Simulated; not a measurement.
## GaAs: start and end of a relaxation

Recipe of this trial structure of GaAs: sheets of the BeAs type stacked, one a cell (P-6m2, No. 187) (elements of the layers in order: GaAs (BeAs type)). A sheet's type names the database crystal that the layer was cut from.

start:

Space group P-6m2 (No. 187). a = 4.282 Å, b = 4.282 Å, c = 3.780 Å, α = 90.00°, β = 90.00°, γ = 120.00°
```tsv
atom	site	symmetry	x	y	z
Ga	1e	-6m2	0.6667	0.3333	0.0000
As	1a	-6m2	0.0000	0.0000	0.0000
```

The calculation used DFT PBE+D3(BJ), scalar-relativistic, plane waves, PAW. Cutoff 420 eV, Gaussian smearing, Γ-centred meshes. Cell and atoms relax on a converged mesh. In metals the finer mesh still leaves noise of several meV/atom or more. The steps can't lower the symmetry of their start. No spin polarisation.

end:

Space group P-6m2 (No. 187). a = 4.073 Å, b = 4.073 Å, c = 4.376 Å, α = 90.00°, β = 90.00°, γ = 120.00°
| atom | site | symmetry | x | y | z |
| --- | --- | --- | --- | --- | --- |
| Ga | 1e | -6m2 | 0.6667 | 0.3333 | 0.0000 |
| As | 1a | -6m2 | 0.0000 | 0.0000 | 0.0000 |

The symmetry stays P-6m2 (No. 187). The volume per atom grows by 4.7 %, from 30.0 to 31.4 Å³. The shortest distance goes from 2.47 Å (Ga–As) to 2.35 Å (Ga–As). The ratio c/a of the conventional cell changes by a factor of 1.22.

For GaAs, the volume per atom is 31.4 Å³. The density is 3.8 g/cm³ and the formation energy is +0.27 eV/atom. The gap on the 18×18×16 mesh of the 2-atom cell is 0 eV (a metal).

Formation energies are uncorrected and refer to the elements' standard structures at the same level. The separate elements lie lower, so it is unstable against them.

The last run used Gaussian smearing of 0.10 eV. A structure relaxed within its symmetry needn't be a true minimum. In all, the 2 runs took 19 min on 1 thread of Arm Neoverse N1, with other jobs on the host. Another cell of GaAs relaxed alike, in P6_3/mmc, lies 70 meV/atom lower, so this cell isn't the stable form at this level.
